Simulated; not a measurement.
The elements of this relaxed trial crystal are hidden behind letters.

```
lattice vectors (Å)
   4.5759    0.0000    0.0000
   0.0000    4.5759    0.0000
   0.0000    0.0000    4.8189
fractional positions
X 0.0000 0.5000 0.8486
X 0.5000 0.0000 0.8486
X 0.0000 0.0000 0.1656
X 0.5000 0.5000 0.1539
Z 0.0000 0.5000 0.3321
Z 0.5000 0.0000 0.3321
Z 0.5000 0.5000 0.6597
Q 0.0000 0.0000 0.6592
```

Level of theory: DFT PBE, scalar-relativistic, plane waves, PAW. Settings of the last relaxation (8-atom cell): 420 eV, 8×8×8 k points, Gaussian smearing of 0.10 eV, no spin polarisation.

* Space group: P4mm (No. 99)
* Conventional cell: a = 4.576 Å, c = 4.819 Å
* Volume per atom: 12.61 Å³
* Density: 7.96 g/cm³
* Energy over the elements: −0.45 eV/atom
* Gap on the 8×8×8 mesh of the 8-atom cell: 0 eV (a metal)

Energies are uncorrected and count from the elements' standard states at the same level.

Q: X is a p-block element of period 3, Z is a d-block element of period 4 and Q is a d-block element of period 6. Which elements are they?

A: X = Si, Z = Ni, Q = Pt, so the formula is Si4Ni3Pt. Density times volume gives a mean mass of 7.96 × 12.61/1.6605 = 60.4 u per atom, and this set has 60.4 u. Si on a site of symmetry 2mm is surrounded by 4 Ni at 2.33–2.49 Å, 2 Pt at 2.46 Å and 4 Si at 2.72–2.75 Å; Ni on a site of symmetry 2mm has 6 Si at 2.33–2.49 Å, 2 Pt at 2.78 Å and 2 Ni at 2.78 Å; around Pt lie 6 Si at 2.38–2.46 Å and 4 Ni at 2.78 Å; 3 more sites not described. Other sets within the hints have nearly the same mass, so mass alone doesn't settle it; this one was computed.

Spin–orbit coupling, which can matter for Pt, is left out. Trial moments died out on the coarse mesh, so the last step has no spin; another magnetic start might hold. A later test with randomly moved atoms came back to the same energy, though modes that don't fit the test's cell weren't probed.

Wall times with 8 atoms in the input, where recorded: PBE single point, 31 s; PBE cell relaxation (2 runs), 71 s to 2.9 min each. They ran on 4 threads of Intel Xeon at 2.7 GHz. Launch command: `dft run input.yaml --threads 4 --pin off --max-ram 8192MiB --backend cpu --events-out ev --progress --plain --runs-dir out`. Each time covers all that its run computed. The hosts were shared, so the times are rough. The program was a development build.
